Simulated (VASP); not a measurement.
# Tl: relaxation of the cell

Tl, P6_3/mmc (no. 194), 2 atoms in the cell. PBEsol; PAW potentials Tl_d (PBE set).

The cell is changed on purpose: volume scaled by 1.02.

What the run is for: cell; Relaxation passes: 3.

## Input

INCAR.step1:
```
ALGO     = Normal         # electronic algorithm
EDIFF    = 1E-7           # SCF threshold, eV
EDIFFG   = -0.002         # ionic threshold
ENCUT    = 610            # plane-wave cutoff, eV
GGA      = PS             # functional
GGA_COMPAT= F            
IBRION   = 2              # ionic algorithm
ISIF     = 3              # what is computed and relaxed
ISMEAR   = 1              # smearing method
LASPH    = T              # aspherical terms in the spheres
LCHARG   = F              # write CHGCAR
LREAL    = F              # projectors in reciprocal space
LWAVE    = F              # write WAVECAR
NELM     = 120            # most SCF steps
NELMIN   = 4            
NSW      = 80             # ionic steps
POTIM    = 0.5            # step
PREC     = Accurate       # precision mode
SIGMA    = 0.05           # smearing width, eV
```

INCAR.step4, as INCAR.step1 but for:
```
- EDIFFG = -0.002
- IBRION = 2
- ISIF = 3
- NELMIN = 4
- NSW = 80
- POTIM = 0.5
+ ISIF = 2
```

KPOINTS:
```
Automatic mesh
0
Gamma
  12 12 7
  0 0 0
```

POSCAR.step1:
```
Tl
1.0
    3.4788880842      0.0000000000      0.0000000000
   -1.7394440421      3.0128054579      0.0000000000
    0.0000000000      0.0000000000      5.5615904703
Tl
2
Direct
    0.6666666667      0.3333333333      0.7500000000
    0.3333333333      0.6666666667      0.2500000000
```

Commands (each step's output is kept before the next begins):
```
cat potpaw_PBE.64/Tl_d/POTCAR > POTCAR
cp INCAR.step1 INCAR
cp POSCAR.step1 POSCAR
mpirun -np 1 vasp_std > vasp.out
cp CONTCAR POSCAR
mpirun -np 1 vasp_std > vasp.out
cp CONTCAR POSCAR
mpirun -np 1 vasp_std > vasp.out
cp CONTCAR POSCAR
cp INCAR.step4 INCAR
mpirun -np 1 vasp_std > vasp.out
```

## Result

- Volume (A^3): 57.419
- Pressure left (GPa): 0.01
- Ionic steps: 15
- SCF steps in all: 121

Ionic steps (each pass sets up its plane waves anew for its first cell):

| Pass | Step | Energy (eV) | Volume (A^3/atom) | Pressure (GPa) | SCF steps |
|---|---|---|---|---|---|
| 1 | 1 | -5.25387 | 29.1461 | -0.72 | 11 |
| 1 | 2 | -5.25989 | 28.5934 | -0.02 | 8 |
| 1 | 3 | -5.26055 | 28.3653 | 0.31 | 8 |
| 1 | 4 | -5.26259 | 28.4755 | 0.21 | 7 |
| 1 | 5 | -5.26333 | 28.5524 | 0.16 | 7 |
| 1 | 6 | -5.26363 | 28.7034 | 0.03 | 7 |
| 1 | 7 | -5.26374 | 28.6398 | 0.10 | 7 |
| 1 | 8 | -5.26375 | 28.6548 | 0.08 | 6 |
| 1 | 9 | -5.26378 | 28.7332 | -0.02 | 7 |
| 1 | 10 | -5.26379 | 28.7150 | 0.00 | 6 |
| 2 | 11 | -5.26378 | 28.7150 | -0.00 | 11 |
| 2 | 12 | -5.26378 | 28.7123 | -0.00 | 4 |
| 2 | 13 | -5.26378 | 28.7051 | 0.02 | 5 |
| 2 | 14 | -5.26378 | 28.7095 | 0.00 | 5 |
| 3 | 15 | -5.26378 | 28.7095 | 0.01 | 11 |

The volume after each pass is 28.7150, 28.7095, 28.7095 A^3/atom.

VASP 6.6.1 took 296 s on 1 core (Intel Xeon 6975P-C (Granite Rapids)), a shared host.
